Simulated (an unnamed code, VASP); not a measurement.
**One calculation of AlGaN2, two programs**

File POSCAR:

```
AlGaN2
1.0
    1.5677238935      0.9051258119      5.1201613484
   -1.5677238935      0.9051258119      5.1201613484
    0.0000000000     -1.8102516238      5.1201613484
Al Ga N
1 1 2
Direct
    1.0002576467      0.0002576467      0.0002576467
    0.4997971947      0.4997971947      0.4997971947
    0.3723428200      0.3723428200      0.3723428200
    0.8776023386      0.8776023386      0.8776023386
```

Contents of INCAR.step1:

```
PREC     = Accurate       # precision mode
ENCUT    = 520            # plane-wave cutoff, eV
EDIFF    = 1E-5           # SCF threshold, eV
ISMEAR   = 0              # smearing method
SIGMA    = 0.01           # smearing width, eV
LREAL    = F              # projectors in reciprocal space
LASPH    = T              # aspherical terms in the spheres
NELM     = 100            # most SCF steps
ALGO     = Normal         # electronic algorithm
ISIF     = 2              # what is computed and relaxed
LWAVE    = T              # write WAVECAR
NBANDS   = 21             # bands
GGA      = PE             # functional
```

File INCAR.step2:

```
PREC     = Accurate       # precision mode
ENCUT    = 520            # plane-wave cutoff, eV
EDIFF    = 1E-7           # SCF threshold, eV
ISMEAR   = 0              # smearing method
SIGMA    = 0.01           # smearing width, eV
LREAL    = F              # projectors in reciprocal space
LASPH    = T              # aspherical terms in the spheres
NELM     = 100            # most SCF steps
ALGO     = Normal         # electronic algorithm
ISIF     = 2              # what is computed and relaxed
LWAVE    = F              # write WAVECAR
LCHARG   = T              # write CHGCAR
GGA      = PE             # functional
LHFCALC  = T              # exact exchange
HFSCREEN = 0.2079         # screening, 1/A
PRECFOCK = Normal       
LELF     = T              # ELF
LVHAR    = T            
NBANDS   = 21             # bands
ISTART   = 1
```

Contents of KPOINTS:

```
Automatic mesh
0
Gamma
  4 4 4
```

Input for the unnamed code:

```yaml
crystal:
  lattice:
    - [1.5677238935, 0.9051258119, 5.1201613484]
    - [-1.5677238935, 0.9051258119, 5.1201613484]
    - [0.0, -1.8102516238, 5.1201613484]
  atoms:
    - { symbol: Al, position: [1.0002576467, 0.0002576467, 0.0002576467] }
    - { symbol: Ga, position: [0.4997971947, 0.4997971947, 0.4997971947] }
    - { symbol: "N", position: [0.37234282, 0.37234282, 0.37234282] }
    - { symbol: "N", position: [0.8776023386, 0.8776023386, 0.8776023386] }
kpoints:
  mp_grid: { grid: [4, 4, 4] }
hamiltonian:
  xc: hse06
scf:
  occupations: { method: fixed }
  n_extra_bands: 5
output:
  forces: true
  stress: true
  eigenvalues: true
```

The cell was built by a generator and needn't be a form met in nature.

Alike in both runs: task single point; functional HSE06; k mesh 4 × 4 × 4; no spin polarisation.

|  | VASP | unnamed code |
| --- | --- | --- |
| version | VASP 6.6.1 | unnamed code |
| potentials or method | VASP PAW PBE potentials, release 64 (Al, Ga_d, N) | plane waves, PAW |
| plane-wave cutoff (eV) | 520 | 420 |
| occupations | gaussian, width 0.01 eV | fixed |
| valence electrons in the cell | 26 | 26 |

|  | VASP | unnamed code | unnamed code less VASP |
| --- | --- | --- | --- |
| gap on the k mesh at the Fermi level (eV) | 4.04 | 4.02 | -0.012 |
| pressure (GPa) | -0.5 | -0.3 | +0.16 |
| largest component of the traceless stress (GPa) | 0.27 | 0.31 | +0.043 |
| rms of the force components (eV/Å) | 0.025 | 0.022 | -0.0032 |

Atom by atom the forces differ by 0.003 eV/Å (rms over components). The unnamed code warned: «stress_exchange_threshold_loose».

Caveats: the k mesh is coarse (spacing up to 0.59 Å⁻¹), so the values aren't converged, least of all with exact exchange; the PAW data sets were made with another functional, which shifts forces and pressure a little (VASP). A k mesh can miss the band edges.

Time and hardware:

- unnamed code: 17 s of wall time on 4 threads (processor not recorded), started by `dft run input.yaml --threads 4 --pin off --max-ram 3686MiB --backend cpu --events-out ev --progress --plain --runs-dir out`.

Each time is that of a single run on a shared host, so it is rough. A time includes anything else that the run computed. The unnamed code was a development build.
